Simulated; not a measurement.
Ge started on a Sn site in rocksalt SnTe, 64 atoms, charge 0

All numbers below come from DFT, PBEsol, PAW, plane waves.

Command:

```sh
dft run in.yaml --threads 8 --pin off --max-ram 118750MiB --runs-dir r --events-out ev --progress --plain --backend cuda --devices 0, --max-vram 170GiB
```

The input less its lattice and atoms:

```yaml
crystal:
  symmetry: { detect: false }
kpoints:
  mp_grid: { grid: [1, 1, 1], shift: [0.25, 0.25, 0.25] }
hamiltonian:
  xc: pbesol
scf:
  occupations: { method: fermi_dirac, width: 0.01 }
relax:
  f_tol: 0.03
  max_steps: 80
  escape_saddle: false
  adjacent_minimum: "off"
output:
  forces: true
  eigenvalues: true
  populations: true
```

Start:

```
Te Sn Ge
1.0
    12.56900    0.00000    0.00000
     0.00000   12.56900    0.00000
     0.00000    0.00000   12.56900
Te Sn Ge
32 31 1
Direct
  0.25017 0.99967 0.99737
  0.24809 0.00298 0.49897
  0.25097 0.50078 0.00039
  0.24977 0.50185 0.50030
  0.74891 0.99637 0.00143
  0.74975 0.99857 0.49736
  0.74972 0.50134 0.99870
  0.74863 0.50275 0.49795
  0.00170 0.25055 0.00175
  0.00130 0.24732 0.50031
  0.00111 0.75336 0.00228
  0.00000 0.74851 0.49974
  0.50268 0.25270 0.99970
  0.49986 0.25029 0.50005
  0.49822 0.75101 0.00096
  0.50092 0.75121 0.49908
  0.00151 0.99852 0.24948
  0.99823 0.99757 0.75138
  0.99917 0.50204 0.24981
  0.00032 0.49846 0.74899
  0.50242 0.99797 0.25017
  0.50043 0.00129 0.75041
  0.49878 0.50011 0.25041
  0.49748 0.50305 0.74703
  0.25036 0.25156 0.24914
  0.25012 0.25209 0.75195
  0.25058 0.75015 0.25000
  0.24830 0.75163 0.74920
  0.75020 0.25132 0.24976
  0.75013 0.25035 0.74924
  0.74886 0.74976 0.25151
  0.75114 0.75062 0.74896
  0.99806 0.99984 0.00259
  0.99902 0.99987 0.50023
  0.99936 0.50207 0.99950
  0.00005 0.50050 0.49796
  0.50202 0.00004 0.00174
  0.49958 0.00021 0.49922
  0.50030 0.50032 0.00112
  0.24960 0.25152 0.00079
  0.24995 0.25105 0.49799
  0.24957 0.75183 0.99855
  0.25101 0.75038 0.50031
  0.75276 0.24918 0.99923
  0.74823 0.24659 0.49806
  0.75122 0.75147 0.99913
  0.75003 0.74891 0.49992
  0.25021 0.99968 0.24882
  0.25006 0.99920 0.75132
  0.25057 0.50270 0.24966
  0.25186 0.49980 0.75099
  0.74939 0.99838 0.24818
  0.74811 0.99880 0.75163
  0.75416 0.49832 0.24705
  0.75108 0.50600 0.74916
  0.00208 0.24854 0.24623
  0.99962 0.24904 0.74879
  0.00169 0.74843 0.24765
  0.00113 0.75090 0.74930
  0.49898 0.24931 0.25021
  0.50120 0.24824 0.75146
  0.50159 0.74928 0.25067
  0.50010 0.74978 0.75066
  0.49811 0.50109 0.50034
```

Steps:

```csv
step,energy less the first (eV),largest force component (eV/Å)
start,0.000,0.360
1,-0.151,0.095
2,-0.182,0.008
```

A structure on the way, about -0.15 eV from the start:

```
Te Sn Ge
1.0
    12.56900    0.00000    0.00000
     0.00000   12.56900    0.00000
     0.00000    0.00000   12.56900
Te Sn Ge
32 31 1
Direct
  0.25016 0.00082 0.00096
  0.25107 0.99996 0.49977
  0.24976 0.50021 0.99974
  0.25905 0.50072 0.49992
  0.75050 0.00246 0.99976
  0.74993 0.00162 0.50193
  0.74988 0.50007 0.99993
  0.74131 0.49912 0.50012
  0.99932 0.25079 0.99872
  0.99962 0.25195 0.49983
  0.99922 0.74878 0.99826
  0.99992 0.75105 0.49973
  0.49867 0.24966 0.99965
  0.50069 0.25971 0.49981
  0.50090 0.75017 0.99908
  0.49888 0.74148 0.50002
  0.99975 0.00153 0.25049
  0.00100 0.00127 0.74925
  0.00036 0.49983 0.24961
  0.99966 0.50092 0.74983
  0.49916 0.00113 0.25046
  0.49967 0.00050 0.74966
  0.50065 0.50033 0.25868
  0.50105 0.49963 0.74089
  0.25028 0.24974 0.25031
  0.25008 0.25012 0.74865
  0.24975 0.75039 0.24969
  0.25118 0.75034 0.74984
  0.74990 0.25008 0.24970
  0.74999 0.25008 0.74969
  0.75055 0.75074 0.24895
  0.74954 0.74992 0.75006
  0.00128 0.99986 0.99990
  0.00060 0.00232 0.50053
  0.99979 0.49916 0.99838
  0.99957 0.50169 0.50033
  0.49963 0.99947 0.00029
  0.49995 0.00035 0.50049
  0.50006 0.49900 0.00162
  0.24901 0.25085 0.99807
  0.24998 0.25002 0.49932
  0.25110 0.75123 0.99969
  0.25055 0.74891 0.49950
  0.74861 0.25199 0.99844
  0.74860 0.25006 0.49944
  0.75008 0.75083 0.99975
  0.74903 0.74740 0.49859
  0.24852 0.99971 0.25116
  0.25018 0.99990 0.75093
  0.25378 0.50036 0.25074
  0.25261 0.49850 0.74896
  0.74907 0.99941 0.25154
  0.75032 0.00202 0.74996
  0.75080 0.49906 0.25117
  0.75118 0.49984 0.74837
  0.99980 0.24908 0.24807
  0.99985 0.25160 0.74650
  0.00107 0.74993 0.24861
  0.00138 0.75152 0.74712
  0.50033 0.25172 0.25088
  0.50036 0.24961 0.74920
  0.50132 0.74884 0.25060
  0.50068 0.74739 0.74936
  0.50000 0.50023 0.50167
```

End:

```
Te Sn Ge
1.0
    12.56900    0.00000    0.00000
     0.00000   12.56900    0.00000
     0.00000    0.00000   12.56900
Te Sn Ge
32 31 1
Direct
  0.24999 0.00029 0.99969
  0.25051 0.00016 0.49969
  0.25052 0.50029 0.99969
  0.25750 0.50024 0.49982
  0.74992 0.00083 0.99996
  0.74962 0.00053 0.50004
  0.74971 0.50082 0.99992
  0.74298 0.50043 0.49990
  0.99982 0.25058 0.99928
  0.99972 0.25118 0.49923
  0.00053 0.75055 0.99976
  0.00028 0.75035 0.49974
  0.49989 0.25080 0.99969
  0.49984 0.25781 0.49980
  0.50045 0.74994 0.99990
  0.50015 0.74327 0.49981
  0.99982 0.00027 0.24982
  0.00029 0.00080 0.74970
  0.00027 0.50019 0.25022
  0.00041 0.50074 0.74929
  0.49971 0.00017 0.25048
  0.50031 0.00042 0.74962
  0.50035 0.50025 0.25672
  0.50031 0.50029 0.74221
  0.25015 0.25020 0.24957
  0.25028 0.25052 0.74932
  0.25041 0.75016 0.24982
  0.25048 0.75034 0.74952
  0.75000 0.25054 0.24973
  0.75003 0.25077 0.74950
  0.75017 0.75032 0.24981
  0.75028 0.75057 0.74968
  0.00016 0.00005 0.99961
  0.00012 0.00038 0.49975
  0.00020 0.50006 0.99989
  0.00015 0.50039 0.49989
  0.50024 0.00009 0.00008
  0.50009 0.99988 0.50002
  0.50024 0.49995 0.00114
  0.24982 0.25032 0.99911
  0.25026 0.25039 0.49917
  0.25050 0.75013 0.99959
  0.25089 0.74899 0.49965
  0.74975 0.25035 0.99933
  0.74877 0.25059 0.49922
  0.75044 0.75033 0.99965
  0.74936 0.74921 0.49952
  0.25000 0.99984 0.24982
  0.25039 0.00012 0.74967
  0.25127 0.49992 0.25065
  0.25127 0.50015 0.74925
  0.74979 0.00006 0.24988
  0.75027 0.00038 0.74982
  0.74987 0.50002 0.25064
  0.74985 0.50027 0.74931
  0.99989 0.24999 0.24893
  0.00008 0.25024 0.74883
  0.00038 0.74982 0.24935
  0.00058 0.75024 0.74936
  0.50010 0.25070 0.25026
  0.50006 0.25085 0.74882
  0.50052 0.74932 0.25052
  0.50046 0.74953 0.74912
  0.50000 0.49982 0.50142
```

The run converged.

Time: 4.2 s of wall time on one NVIDIA GB200 with 8 processor threads, on a host shared with other runs; peak host memory 2.3 GiB.

(1) How much energy did the relaxation gain, and which atom moved most?

The one k point has no symmetry partners, which can distort the end along one axis.

Results:

(1) 0.18 eV in 2 steps, from a start with small random displacements; atom 16 (Te) moved 0.10 Å, the median atom 0.03 Å (drift of the whole cell removed).
